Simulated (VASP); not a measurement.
The system is GeSe2.

```
CELL_PARAMETERS angstrom
-2.86500 2.86500 4.85000
2.86500 -2.86500 4.85000
2.86500 2.86500 -4.85000
ATOMIC_POSITIONS crystal
Ge 0.75000 0.25000 0.50000
Ge 0.00000 0.00000 0.00000
Se 0.37500 0.88500 0.01000
Se 0.87500 0.36500 0.99000
Se 0.11500 0.12500 0.49000
Se 0.63500 0.62500 0.51000
```

The cell was built by a generator and needn't be a form met in nature.

* Program: VASP 6.6.1
* Task: relaxation of cell and atoms
* Functional: PBE
* Potentials or basis: VASP PAW PBE potentials, release 64 (Ge_d, Se)
* Cutoff: 520 eV
* k mesh: 4 × 4 × 4
* Occupations: gaussian, width 0.15 eV
* Spin: no spin polarisation

At the start: pressure 6.1 GPa; volume 26.54 Å³/atom.

Q: How do energy, volume and symmetry change on relaxing?

A: Over 9 steps the energy falls by 46.1 meV/atom and the volume is 28.60 Å³/atom (+7.8 %); space group I-42d (No. 122, to 0.05 Å).

The path:
```csv
step,energy change (eV),largest force (eV/Å),pressure (GPa),volume (Å³)
1,0.0000,0.9584,6.10,159.24
2,-0.1184,0.7022,-3.51,183.68
3,-0.2768,0.0762,-0.34,172.39
4,-0.2763,0.0207,0.94,171.61
5,-0.2768,0.0569,-0.37,172.12
6,-0.2740,0.0318,1.76,170.64
7,-0.2768,0.0377,-0.82,171.82
8,-0.2761,0.0148,0.71,171.42
9,-0.2764,0.0255,-0.07,171.59
```

Final structure:
```yaml
crystal:
  lattice:
    - [-2.94554, 2.94554, 4.94433]
    - [2.94554, -2.94554, 4.94433]
    - [2.94554, 2.94554, -4.94433]
  atoms:
    - { symbol: Ge, position: [0.75000, 0.25000, 0.50000] }
    - { symbol: Ge, position: [0.00000, 0.00000, 0.00000] }
    - { symbol: Se, position: [0.37500, 0.88061, 0.00561] }
    - { symbol: Se, position: [0.87500, 0.36939, 0.99439] }
    - { symbol: Se, position: [0.11939, 0.12500, 0.49439] }
    - { symbol: Se, position: [0.63061, 0.62500, 0.50561] }
```

Run time: the PBE cell relaxation behind this (6 atoms in its input) took 1.9 min of wall time on one MPI rank of Intel Xeon 6975P-C (Granite Rapids). Launch command: `mpirun -np 1 vasp_std > vasp.out`. The host was shared with other jobs.
